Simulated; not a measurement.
Theory: DFT PBE, scalar-relativistic, plane waves, PAW. All cells share a 420 eV cutoff and Γ-centred k meshes spaced at most about 0.3 Å⁻¹ (about 0.25 or finer for metals, 2π included). No spin polarisation.

Temperature and zero-point effects are left out.

Compare these two cells of BiSb3O2, each relaxed at this level.

A.

```xyz
6
Lattice="3.1292 0.0000 0.0000 0.0000 3.1292 0.0000 0.0000 0.0000 12.4795" Properties=species:S:1:pos:R:3 pbc="T T T"
Sb    0.0000    0.0000    8.9391
Sb    0.0000    0.0000    3.5404
Sb    1.5646    1.5646    6.2397
Bi    0.0000    0.0000    0.0000
O     1.5646    1.5646   11.1610
O     1.5646    1.5646    1.3185
```

B.

```xyz
6
Lattice="6.4802 0.0000 0.0000 -3.2401 5.6120 0.0000 0.0000 0.0000 3.6040" Properties=species:S:1:pos:R:3 pbc="T T T"
Sb    3.2401    0.0000    0.0000
Sb   -1.6201    2.8060    0.0000
Sb    1.6201    2.8060    0.0000
Bi    0.0000    0.0000    1.8020
O     3.2401    1.8707    1.3663
O     0.0000    3.7414    2.2376
```

Question: Which form is favoured at zero pressure, and by what margin per atom?

Answer: They are level within the accuracy (2 meV/atom apart, with A the lower in these runs). A has space group P4/mmm (No. 123), 20.4 Å³/atom and no gap on its mesh; B has space group P-3m1 (No. 164), 21.8 Å³/atom and no gap. The shortest distance is 2.58 Å (Bi–O) in A and 2.32 Å (Sb–O) in B. In A, around Sb on a site of symmetry 4mm lie 4 Sb at 3.13 Å, 4 O at 3.14 Å, 4 Sb at 3.49 Å and 1 Bi at 3.54 Å; Bi has 8 O at 2.58 Å, 4 Bi at 3.13 Å and 2 Sb at 3.54 Å; O is surrounded by 4 Bi at 2.58 Å, 1 O at 2.64 Å, 4 O at 3.13 Å and 4 Sb at 3.14 Å; 1 more site not described. In B, Sb has 2 O at 2.32 Å, 2 O at 2.92 Å, 4 Sb at 3.24 Å, 2 Sb at 3.60 Å and 4 Bi at 3.71 Å; Bi is surrounded by 2 Bi at 3.60 Å, 12 Sb at 3.71 Å and 6 O at 3.77 Å; O has 3 Sb at 2.32 Å, 3 Sb at 2.92 Å, 2 O at 3.60 Å and 3 Bi at 3.77 Å. Both come from invented guesses. The lowest form computed isn't among them: it has space group P6/mmm (No. 191), 25.0 Å³/atom and lies 279 meV/atom below the best shown.

For metals, differences of a few meV/atom aren't resolved. These runs have no spin–orbit coupling, which can matter for Bi and Sb. Cells relaxed within their symmetry can be saddle points. Some candidate types were left out of the draw beforehand, so a known form may be missing.
